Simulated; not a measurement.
The calculation used DFT PBE, scalar-relativistic, plane waves, PAW. All cells share a 420 eV cutoff and Γ-centred k meshes spaced at most about 0.3 Å⁻¹ (about 0.25 or finer for metals, 2π included). No spin polarisation.

These are static total energies at zero pressure.

Question: Which of these relaxed structures of Si3W2 is the lowest in energy?
A.

Space group P-62m (No. 189). a = 4.809 Å, b = 4.809 Å, c = 3.961 Å, α = 90.00°, β = 90.00°, γ = 120.00°
```
atom  site  symmetry       x       y       z
  Si    3f       m2m  0.3006  0.3006  0.0000
   W    2d      -6.. 0.3333  0.6667  0.5000
```

B.

Space group P-3m1 (No. 164). a = 4.362 Å, b = 4.362 Å, c = 5.024 Å, α = 90.00°, β = 90.00°, γ = 120.00°
| atom | site | symmetry | x | y | z |
| --- | --- | --- | --- | --- | --- |
| Si | 1a | -3m. | 0.0000 | 0.0000 | 0.0000 |
| Si | 2d | 3m. | 0.3333 | 0.6667 | 0.6091 |
| W | 2d | 3m. | 0.3333 | 0.6667 | 0.1105 |

Answer: B. The other, A, lies 35 meV/atom higher. Counting Si atoms around W (those within 1.25 times the shortest such distance or 1.15 times the sum of covalent radii; a plus sign parts nearer from farther groups): B has W 5+3; A has W 6. A holds Si–Si units of three or more atoms (shortest 2.50 Å); in B the shortest Si–Si distance is 2.75 Å, near bonding range too. Both come from invented guesses. Even the lowest of the cells shown lies +0.19 eV/atom against the elements.

Spin–orbit coupling, which can matter for W, is left out. Cells relaxed within their symmetry can be saddle points. Some types were kept out of the candidates beforehand, so the set may lack a known form.
